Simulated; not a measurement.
**Is this ZnB4 stable against decomposition?**

All numbers below come from an electronic-structure code, DFT PBE, scalar-relativistic, plane waves, PAW. All cells share a 420 eV cutoff and Γ-centred k meshes spaced at most about 0.3 Å⁻¹ (about 0.25 or finer for metals, 2π included). No spin polarisation.

Formation energies are uncorrected and refer to the elements' standard structures at the same level.

These are static total energies at zero pressure.

The only competitors are the elements: no database compound of this system was among the rivals.

The candidate was reached from: NaGa4 type (I4/mmm).

```cif
data_structure
_symmetry_space_group_name_H-M 'I4/mmm'
_symmetry_Int_Tables_number 139
_cell_length_a 3.0593
_cell_length_b 3.0593
_cell_length_c 8.0539
_cell_angle_alpha 90.000
_cell_angle_beta 90.000
_cell_angle_gamma 90.000
_cell_volume 75.38
loop_
_atom_site_label
_atom_site_type_symbol
_atom_site_symmetry_multiplicity
_atom_site_Wyckoff_symbol
_atom_site_fract_x
_atom_site_fract_y
_atom_site_fract_z
_atom_site_occupancy
Zn1 Zn 2 a 0.00000 0.00000 0.00000 1
B1 B 4 e 0.00000 0.00000 0.38312 1
B2 B 4 d 0.00000 0.50000 0.25000 1
```

Question: Where does it stand against these competitors?

Answer: Not stable. Its formation energy is 0.541 eV/atom. The lowest competing mixture at this composition is this:

```
phase  space group   source  share of atoms  ΔE_f (eV/atom)
   Zn            -  element          0.2000         -0.0039
    B            -  element          0.8000           0.000
```

The lowest database cell of Zn (-0.0039) lies slightly below the reference, hence the non-zero entry.

The mixture lies at -0.001 eV/atom, and the candidate lies 0.54 eV/atom above it. The candidate matches no cell in the subsets of the Crystallography Open Database and the Materials Project at hand. The margin is far too high for a likely synthesis. It holds B–B bonds in all directions (shortest 1.87 Å).
